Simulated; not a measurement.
All numbers below come from DFT PBE, scalar-relativistic, plane waves, PAW. All cells share a 420 eV cutoff and Γ-centred k meshes spaced at most about 0.3 Å⁻¹ (about 0.25 or finer for metals, 2π included). No spin polarisation.

All energies are static (0 K, no zero-point motion).

Question: Which of these relaxed structures of Hf₄N₂O is the lowest in energy?
A.

```xyz
7
Lattice="-2.2862 2.2862 4.4735 2.2862 -2.2862 4.4735 2.2862 2.2862 -4.4735" Properties=species:S:1:pos:R:3 pbc="T T T"
Hf    0.0000    0.0000    6.6395
Hf    0.0000    0.0000    2.3075
Hf    0.0000    2.2862    0.0000
Hf    2.2862    0.0000    0.0000
N     2.2862    0.0000    2.2367
N     0.0000    2.2862    2.2367
O     0.0000    0.0000    0.0000
```

B.

```xyz
7
Lattice="1.6205 0.9356 10.4456 -1.6205 0.9356 10.4456 0.0000 -1.8712 10.4456" Properties=species:S:1:pos:R:3 pbc="T T T"
Hf    0.0000    0.0000    3.9105
Hf    0.0000    0.0000   11.9003
Hf    0.0000    0.0000   27.4262
Hf    0.0000    0.0000   19.4365
N     0.0000    0.0000   23.4758
N     0.0000    0.0000    7.8609
O     0.0000    0.0000    0.0000
```

C.

```xyz
7
Lattice="3.1788 0.0000 0.0000 -1.5894 2.7529 0.0000 0.0000 0.0000 10.7958" Properties=species:S:1:pos:R:3 pbc="T T T"
Hf    1.5894    0.9176    9.3157
Hf    1.5894    0.9176    4.1129
Hf    0.0000    1.8353    1.4802
Hf    0.0000    1.8353    6.6829
N     0.0000    0.0000    8.0168
N     0.0000    0.0000    2.7790
O     0.0000    0.0000    0.0000
```

Answer: C. The next of these, A, lies 21 meV/atom higher. Forms: C P-3m1; A I4/mmm; B R-3m. Counting N or O atoms around Hf (for each partner element, those within 1.25 times its shortest distance or 1.15 times the sum of covalent radii, where it is the nearest in units of that sum or under 1.3; a slash parts the counts of unlike sites): C has Hf 3/6; A has Hf 4/5; B has Hf 3/6. All come from invented guesses.

For metals, differences of a few meV/atom aren't resolved. These runs have no spin–orbit coupling, which can matter for Hf. Cells relaxed within their symmetry can be saddle points. Some structure types and database cells were kept out of the candidates from the start, so a known form may be missing.
